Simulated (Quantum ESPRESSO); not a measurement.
# Si2HC2 in Quantum ESPRESSO: a series of runs

One slab, Si2HC2, is run at these levels: PBE, LDA; tasks: relaxation of the atoms.

Everything below comes from runs of Quantum ESPRESSO 7.5. Logs are shortened: lines on timing, memory, paths and dates and some standing lists are left out, and cuts for length are marked.

## Step 1: Starting point

The cell holds a slab with vacuum, 10 atoms: a = 3.080 Å, b = 3.080 Å, c = 23.790 Å, α = 90.00°, β = 90.00°, γ = 120.00°.

## Step 2: Relaxation of the atoms, PBE

File pw.in:

```
&CONTROL
  calculation = 'relax'
  prefix = 'pwscf'
  outdir = './tmp'
  pseudo_dir = './pseudo'
  tprnfor = .true.
  disk_io = 'low'
  nstep = 40
  forc_conv_thr = 0.0004
  etot_conv_thr = 1d-05
/
&SYSTEM
  ibrav = 0
  nat = 10
  ntyp = 3
  ecutwfc = 60
  ecutrho = 480
  nbnd = 25
  occupations = 'fixed'
/
&ELECTRONS
  conv_thr = 2d-09
  electron_maxstep = 120
  mixing_beta = 0.5
/
&IONS
  ion_dynamics = 'bfgs'
/
ATOMIC_SPECIES
C     12.0110 C.pbe-n-kjpaw_psl.1.0.0.UPF
Si    28.0850 Si.pbe-n-rrkjus_psl.1.0.0.UPF
H      1.0080 H.pbe-rrkjus_psl.1.0.0.UPF
CELL_PARAMETERS angstrom
   3.0800000000    0.0000000000    0.0000000000
  -1.5400000000    2.6673582437    0.0000000000
   0.0000000000    0.0000000000   23.7900000000
ATOMIC_POSITIONS crystal
C      0.0000000000    0.0000000000    0.3194619588
Si     0.3333333333    0.6666666667    0.3459436738
C      0.3333333333    0.6666666667    0.4253888188
Si     0.6666666667    0.3333333333    0.4518705338
C      0.6666666667    0.3333333333    0.5313156789
Si     0.3333333333    0.6666666667    0.5577973939
C      0.3333333333    0.6666666667    0.6372425389
Si     0.0000000000    0.0000000000    0.6637242539
H      0.0000000000    0.0000000000    0.7267759563
H      0.0000000000    0.0000000000    0.2732240437
K_POINTS automatic
8 8 1 0 0 0
```

Potentials or basis: SSSP 1.3 efficiency PBE.

Command:

```bash
OMP_NUM_THREADS=1 mpirun -n 4 pw.x -nk 2 -in pw.in > pw.out
```

pw.out:

```text
This program is part of the open-source Quantum ESPRESSO suite
     for quantum simulation of materials; please cite
         "P. Giannozzi et al., J. Phys.:Condens. Matter 21 395502 (2009);
         "P. Giannozzi et al., J. Phys.:Condens. Matter 29 465901 (2017);
         "P. Giannozzi et al., J. Chem. Phys. 152 154105 (2020);
     in publications or presentations arising from this work. More details at

     file C.pbe-n-kjpaw_psl.1.0.0.UPF: wavefunction(s)  2S 2P renormalized
     Message from routine setup:
     using ibrav=0 with symmetry is DISCOURAGED, use correct ibrav instead

     K-points division:     npool     =       2
     Subspace diagonalization in iterative solution of the eigenvalue problem:
     a serial algorithm will be used

     --------------------
     sticks:   dense  smooth     PW     G-vecs:    dense   smooth      PW
     Min         561     279     81               117115    41459    6675
     Max         562     280     82               117132    41484    6688
     Sum        1123     559    163               234247    82943   13363

     Using Slab Decomposition

     bravais-lattice index     =            0
     lattice parameter (alat)  =       5.8204  a.u.
     unit-cell volume          =    1318.9341 (a.u.)^3
     number of atoms/cell      =           10
     number of atomic types    =            3
     number of electrons       =        34.00
     number of Kohn-Sham states=           25
     kinetic-energy cutoff     =      60.0000  Ry
     charge density cutoff     =     480.0000  Ry
     scf convergence threshold =      2.0E-09
     mixing beta               =       0.5000
     number of iterations used =            8  plain     mixing
     energy convergence thresh.=      1.0E-05
     force convergence thresh. =      4.0E-04
     Exchange-correlation= PBE
                           (   1   4   3   4   0   0   0)
     nstep                     =           40

     celldm(1)=   5.820356  celldm(2)=   0.000000  celldm(3)=   0.000000
     celldm(4)=   0.000000  celldm(5)=   0.000000  celldm(6)=   0.000000

     crystal axes: (cart. coord. in units of alat)
               a(1) = (   1.000000   0.000000   0.000000 )
               a(2) = (  -0.500000   0.866025   0.000000 )
               a(3) = (   0.000000   0.000000   7.724026 )

     reciprocal axes: (cart. coord. in units 2 pi/alat)
               b(1) = (  1.000000  0.577350 -0.000000 )
               b(2) = (  0.000000  1.154701  0.000000 )
               b(3) = (  0.000000 -0.000000  0.129466 )

     PseudoPot. # 1 for C  read from file:
     C.pbe-n-kjpaw_psl.1.0.0.UPF
     Pseudo is Projector augmented-wave + core cor, Zval =  4.0
     Generated using "atomic" code by A. Dal Corso  v.5.1
     Shape of augmentation charge: PSQ
     Using radial grid of 1073 points,  4 beta functions with:
                l(1) =   0
                l(2) =   0
                l(3) =   1
                l(4) =   1
     Q(r) pseudized with 0 coefficients

     PseudoPot. # 2 for Si read from file:
     Si.pbe-n-rrkjus_psl.1.0.0.UPF
     Pseudo is Ultrasoft + core correction, Zval =  4.0
     Generated using "atomic" code by A. Dal Corso  v.5.1
     Using radial grid of 1141 points,  6 beta functions with:
                l(1) =   0
                l(2) =   0
                l(3) =   1
                l(4) =   1
                l(5) =   2
                l(6) =   2
     Q(r) pseudized with 0 coefficients

     PseudoPot. # 3 for H  read from file:
     H.pbe-rrkjus_psl.1.0.0.UPF
     Pseudo is Ultrasoft, Zval =  1.0
     Generated using "atomic" code by A. Dal Corso  v.5.1
     Using radial grid of  929 points,  2 beta functions with:
                l(1) =   0
                l(2) =   0
     Q(r) pseudized with 0 coefficients

     atomic species   valence    mass     pseudopotential
     C                 4.00    12.01100     C ( 1.00)
     Si                4.00    28.08500     Si( 1.00)
     H                 1.00     1.00800     H ( 1.00)

      6 Sym. Ops. (no inversion) found

   Cartesian axes

     site n.     atom                  positions (alat units)
         1        C      tau(   1) = (   0.0000000   0.0000000   2.4675325  )
         2        Si     tau(   2) = (  -0.0000000   0.5773503   2.6720779  )
         3        C      tau(   3) = (  -0.0000000   0.5773503   3.2857143  )
         4        Si     tau(   4) = (   0.5000000   0.2886751   3.4902597  )
[... 141 lines left out ...]

          k = 0.0000 0.0000 0.0000 ( 10341 PWs)   bands (ev):

   -13.8272 -13.2102 -12.2592 -11.1452  -6.8680  -5.5555  -3.5209  -1.3022
     0.3724   0.3724   0.5617   0.7079   0.7079   1.0185   1.0185   1.3313
     1.3313   4.8841   6.0823   6.6068   6.6620   7.0040   7.4552   7.7027
     8.2943
[... 17 lines left out ...]
   -11.5579 -11.0333 -10.2890  -9.4317  -6.1680  -5.7214  -5.4286  -4.5308
    -3.8017  -3.0536  -2.1169  -1.4236  -0.9560  -0.8351  -0.3070  -0.2637
     0.2516   4.2939   4.3512   6.0226   6.3695   6.6883   7.3832   7.6260
     8.5259

          k = 0.0000-0.5774 0.0000 ( 10376 PWs)   bands (ev):

   -10.5071 -10.1950  -9.7771  -9.3425  -6.8267  -6.6368  -5.8562  -5.8129
    -3.4643  -2.8727  -2.2870  -1.6331  -1.1576  -1.1060  -0.5025  -0.4914
     0.0826   3.8455   3.9761   5.6338   6.2870   6.6272   6.9197   7.9730
     8.4764
[... 31 lines left out ...]
    -9.8891  -9.7141  -9.3831  -9.1990  -6.2312  -6.1353  -5.6822  -5.2463
    -4.3375  -3.7998  -3.3793  -3.1913  -2.3794  -2.0844  -1.4678  -0.9751
    -0.7517   5.0248   5.5012   6.1556   7.4177   7.4983   8.2661   9.0552
     9.4077

     highest occupied, lowest unoccupied level (ev):     1.3313    3.8455

!    total energy              =    -121.91241980 Ry
     estimated scf accuracy    <          7.6E-12 Ry

     The total energy is the sum of the following terms:
     one-electron contribution =   -1104.02105223 Ry
     hartree contribution      =     564.07699970 Ry
     xc contribution           =     -45.22089775 Ry
     ewald contribution        =     487.91276471 Ry
     one-center paw contrib.   =     -24.66023424 Ry

     convergence has been achieved in   8 iterations

     negative rho (up, down):  7.687E-05 0.000E+00

     Forces acting on atoms (cartesian axes, Ry/au):

     atom    1 type  1   force =     0.00000000   -0.00000000    0.00002245
     atom    2 type  2   force =     0.00000000    0.00000000    0.00004783
     atom    3 type  1   force =     0.00000000    0.00000000    0.00000281
     atom    4 type  2   force =     0.00000000   -0.00000000   -0.00011035
     atom    5 type  1   force =     0.00000000    0.00000000    0.00013849
     atom    6 type  2   force =     0.00000000    0.00000000    0.00035277
     atom    7 type  1   force =     0.00000000    0.00000000    0.00033834
     atom    8 type  2   force =     0.00000000    0.00000000   -0.00003273
     atom    9 type  3   force =     0.00000000    0.00000000   -0.00042266
     atom   10 type  3   force =     0.00000000   -0.00000000   -0.00033694

     Total force =     0.000753     Total SCF correction =     0.000006
     Energy error            =      1.5E-06 Ry
     Gradient error          =      4.2E-04 Ry/Bohr

     number of scf cycles    =  12
     number of bfgs steps    =  11

     energy             old  =    -121.9124183197 Ry
     energy             new  =    -121.9124198030 Ry

     CASE: energy            _new < energy            _old

     new trust radius        =       0.0013667184 bohr
     new conv_thr            =            2.0E-11 Ry

ATOMIC_POSITIONS (crystal)
C               -0.0000000000       -0.0000000000        0.3197581519
Si               0.3333333333        0.6666666667        0.3449148896
C                0.3333333333        0.6666666667        0.4246157368
Si               0.6666666667        0.3333333333        0.4515212183
C                0.6666666667        0.3333333333        0.5314881120
Si               0.3333333333        0.6666666667        0.5580878609
C                0.3333333333        0.6666666667        0.6378604979
Si              -0.0000000000       -0.0000000000        0.6640366729
H                0.0000000000        0.0000000000        0.7271780349
H                0.0000000000        0.0000000000        0.2732836755

     NEW-OLD atomic charge density approx. for the potential

     negative rho (up, down):  7.677E-05 0.000E+00

     Self-consistent Calculation

     iteration #  1     ecut=    60.00 Ry     beta= 0.50
     Davidson diagonalization with overlap
     ethr =  1.00E-06,  avg # of iterations =  2.0

     Threshold (ethr) on eigenvalues was too large:
     Diagonalizing with lowered threshold

     Davidson diagonalization with overlap
     ethr =  1.17E-09,  avg # of iterations =  4.1

     negative rho (up, down):  7.678E-05 0.000E+00
[... 58 lines left out ...]
     iteration #  8     ecut=    60.00 Ry     beta= 0.50
     Davidson diagonalization with overlap
     ethr =  2.14E-13,  avg # of iterations =  2.4

     negative rho (up, down):  7.680E-05 0.000E+00

     End of self-consistent calculation

          k = 0.0000 0.0000 0.0000 ( 10341 PWs)   bands (ev):

   -13.8260 -13.2104 -12.2590 -11.1451  -6.8678  -5.5561  -3.5211  -1.3027
     0.3735   0.3735   0.5613   0.7074   0.7074   1.0186   1.0186   1.3319
     1.3319   4.8842   6.0824   6.6080   6.6624   7.0046   7.4538   7.7029
     8.2944
[... 17 lines left out ...]
   -11.5566 -11.0334 -10.2889  -9.4314  -6.1676  -5.7214  -5.4285  -4.5307
    -3.8015  -3.0539  -2.1171  -1.4226  -0.9562  -0.8356  -0.3069  -0.2638
     0.2519   4.2944   4.3506   6.0229   6.3688   6.6880   7.3829   7.6260
     8.5255

          k = 0.0000-0.5774 0.0000 ( 10376 PWs)   bands (ev):

   -10.5058 -10.1944  -9.7776  -9.3419  -6.8255  -6.6381  -5.8559  -5.8127
    -3.4641  -2.8726  -2.2876  -1.6320  -1.1578  -1.1065  -0.5026  -0.4914
     0.0828   3.8455   3.9759   5.6342   6.2864   6.6266   6.9193   7.9718
     8.4766
[... 31 lines left out ...]
    -9.8877  -9.7134  -9.3836  -9.1984  -6.2324  -6.1346  -5.6816  -5.2462
    -4.3359  -3.8007  -3.3786  -3.1916  -2.3794  -2.0844  -1.4683  -0.9749
    -0.7524   5.0243   5.5006   6.1554   7.4170   7.4973   8.2661   9.0549
     9.4077

     highest occupied, lowest unoccupied level (ev):     1.3319    3.8455

!    total energy              =    -121.91242061 Ry
     estimated scf accuracy    <          3.1E-12 Ry

     The total energy is the sum of the following terms:
     one-electron contribution =   -1103.84110473 Ry
     hartree contribution      =     563.98693323 Ry
     xc contribution           =     -45.22047904 Ry
     ewald contribution        =     487.82245734 Ry
     one-center paw contrib.   =     -24.66022741 Ry

     convergence has been achieved in   8 iterations

     negative rho (up, down):  7.680E-05 0.000E+00

     Forces acting on atoms (cartesian axes, Ry/au):

     atom    1 type  1   force =     0.00000000    0.00000000    0.00006093
     atom    2 type  2   force =     0.00000000    0.00000000    0.00007175
     atom    3 type  1   force =     0.00000000   -0.00000000    0.00006786
     atom    4 type  2   force =     0.00000000    0.00000000   -0.00012489
     atom    5 type  1   force =     0.00000000    0.00000000   -0.00010008
     atom    6 type  2   force =     0.00000000   -0.00000000    0.00014295
     atom    7 type  1   force =     0.00000000    0.00000000    0.00030679
     atom    8 type  2   force =     0.00000000    0.00000000    0.00003057
     atom    9 type  3   force =     0.00000000    0.00000000   -0.00027849
     atom   10 type  3   force =     0.00000000    0.00000000   -0.00017739

     Total force =     0.000513     Total SCF correction =     0.000003
     Energy error            =      8.1E-07 Ry
     Gradient error          =      3.1E-04 Ry/Bohr

     bfgs converged in  13 scf cycles and  12 bfgs steps
     (criteria: energy <  1.0E-05 Ry, force <  4.0E-04 Ry/Bohr)

     End of BFGS Geometry Optimization

     Final energy             =    -121.9124206149 Ry

Begin final coordinates

ATOMIC_POSITIONS (crystal)
C               -0.0000000000       -0.0000000000        0.3197581519
Si               0.3333333333        0.6666666667        0.3449148896
C                0.3333333333        0.6666666667        0.4246157368
Si               0.6666666667        0.3333333333        0.4515212183
C                0.6666666667        0.3333333333        0.5314881120
Si               0.3333333333        0.6666666667        0.5580878609
C                0.3333333333        0.6666666667        0.6378604979
Si              -0.0000000000       -0.0000000000        0.6640366729
H                0.0000000000        0.0000000000        0.7271780349
H                0.0000000000        0.0000000000        0.2732836755
End final coordinates

=------------------------------------------------------------------------------=
   JOB DONE.
=------------------------------------------------------------------------------=
```

Wall time 4.1 min (4 MPI ranks of Intel Xeon Platinum 8375C at 2.90GHz (Ice Lake), shared host); peak memory 1.2 GiB.

Results:

```
Free energy                  : -1658.7030 eV
Energy gained by relaxing    : 1.3 meV/atom
Ionic steps                  : 13
Largest force after relaxing : 0.008 eV/Å
Band gap on the k mesh       : 2.51 eV, indirect (least direct gap 3.55 eV)
```

Forces in eV/Å, atoms in the order of the input:
```
C    0.000  0.000  0.002
Si   0.000  0.000  0.002
C    0.000  0.000  0.002
Si   0.000  0.000 -0.003
C    0.000  0.000 -0.003
Si   0.000  0.000  0.004
C    0.000  0.000  0.008
Si   0.000  0.000  0.001
H    0.000  0.000 -0.007
H    0.000  0.000 -0.005
```

Step by step:
```csv
step,energy change (eV),largest force (eV/Å)
1,0.0000,0.6674
2,-0.0090,0.3032
3,-0.0114,0.1349
4,-0.0124,0.0519
5,-0.0125,0.0284
6,-0.0126,0.0290
7,-0.0127,0.0267
8,-0.0128,0.0259
9,-0.0128,0.0195
10,-0.0129,0.0178
11,-0.0129,0.0127
12,-0.0129,0.0109
13,-0.0129,0.0079
```

Final structure:
```yaml
crystal:
  lattice:
    - [3.08000, 0.00000, 0.00000]
    - [-1.54000, 2.66736, 0.00000]
    - [0.00000, 0.00000, 23.79000]
  atoms:
    - { symbol: C, position: [0.00000, 0.00000, 0.31976] }
    - { symbol: Si, position: [0.33333, 0.66667, 0.34491] }
    - { symbol: C, position: [0.33333, 0.66667, 0.42462] }
    - { symbol: Si, position: [0.66667, 0.33333, 0.45152] }
    - { symbol: C, position: [0.66667, 0.33333, 0.53149] }
    - { symbol: Si, position: [0.33333, 0.66667, 0.55809] }
    - { symbol: C, position: [0.33333, 0.66667, 0.63786] }
    - { symbol: Si, position: [0.00000, 0.00000, 0.66404] }
    - { symbol: H, position: [0.00000, 0.00000, 0.72718] }
    - { symbol: H, position: [0.00000, 0.00000, 0.27328] }
```

Levels at points of the mesh, in eV from the valence-band top:
```tsv
k point	band 13	band 14	band 15	band 16	band 17	band 18	band 19	band 20	band 21	band 22
(0.00, 0.00, 0.00)	-0.62	-0.31	-0.31	0.00	0.00	3.55	4.75	5.28	5.33	5.67
(0.00, -0.50, 0.00)	-2.49	-2.44	-1.83	-1.82	-1.25	2.51	2.64	4.30	4.95	5.29
```

[end of part 1 of 2]
